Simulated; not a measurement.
Theory: DFT PBE, scalar-relativistic, plane waves, PAW. Settings: cutoff 420 eV, Γ-centred meshes spaced at most about 0.3 Å⁻¹, and about 0.25 Å⁻¹ or finer for metals (2π included), Gaussian smearing. Spin is collinear in cells that carry moments; the others ran without spin or lost their moments.

Each guess is relaxed in cell and atoms at zero pressure, on a coarse mesh first where it starts far from rest and then on a converged one. The steps can't lower the symmetry of the start, but it can rise. Energies are static (0 K, no zero-point motion).

Two unrelaxed guesses for ZrTiS₃:

A. (collinear spin from parallel moments)

Space group Pm-3m (No. 221). a = 4.885 Å, b = 4.885 Å, c = 4.885 Å, α = 90.00°, β = 90.00°, γ = 90.00°
| atom | site | symmetry | x | y | z |
| --- | --- | --- | --- | --- | --- |
| Zr | 1a | m-3m | 0.0000 | 0.0000 | 0.0000 |
| Ti | 1b | m-3m | 0.5000 | 0.5000 | 0.5000 |
| S | 3c | 4/mm.m | 0.0000 | 0.5000 | 0.5000 |

B. (collinear spin from parallel moments)

Space group Pm-3m (No. 221). a = 4.564 Å, b = 4.564 Å, c = 4.564 Å, α = 90.00°, β = 90.00°, γ = 90.00°
```tsv
atom	site	symmetry	x	y	z
Zr	1b	m-3m	0.5000	0.5000	0.5000
Ti	1a	m-3m	0.0000	0.0000	0.0000
S	3d	4/mm.m	0.0000	0.5000	0.0000
```

**Question.** Where do they end, and which end is lower?

**Answer.** A ends lower, by 13 meV/atom. A: Pm-3m at 23.3 Å³/atom → Pm-3m (cubic perovskite type) at 19.8 Å³/atom; B: Pm-3m at 19.0 Å³/atom → Pm-3m (cubic perovskite type) at 19.6 Å³/atom. Counting S atoms around Ti and Zr (those within 1.25 times the shortest such distance or 1.15 times the sum of covalent radii), the end of A and the end of B both have Zr 12, Ti 6. End of A. Conventional cell: a = 4.623 Å. Ti has 6 S at 2.31 Å; Zr has 12 S at 3.27 Å; S has 2 Ti at 2.31 Å, 4 Zr at 3.27 Å and 8 S at 3.27 Å. End of B. Conventional cell: a = 4.607 Å. Zr is surrounded by 12 S at 3.26 Å; Ti has 6 S at 2.30 Å; S has 2 Ti at 2.30 Å, 4 Zr at 3.26 Å and 8 S at 3.26 Å.

Cells without such a test can be saddle points. Shaken at random and relaxed again, the end of B falls into a cell with space group Ama2 (No. 40), 0.67 eV/atom lower and the lowest form computed, so it is a saddle point or a shallow minimum. For metals, differences of a few meV/atom aren't resolved. The magnetic state reached may not be the lowest. Some candidate types were left out of the draw beforehand, so a known form may be missing.
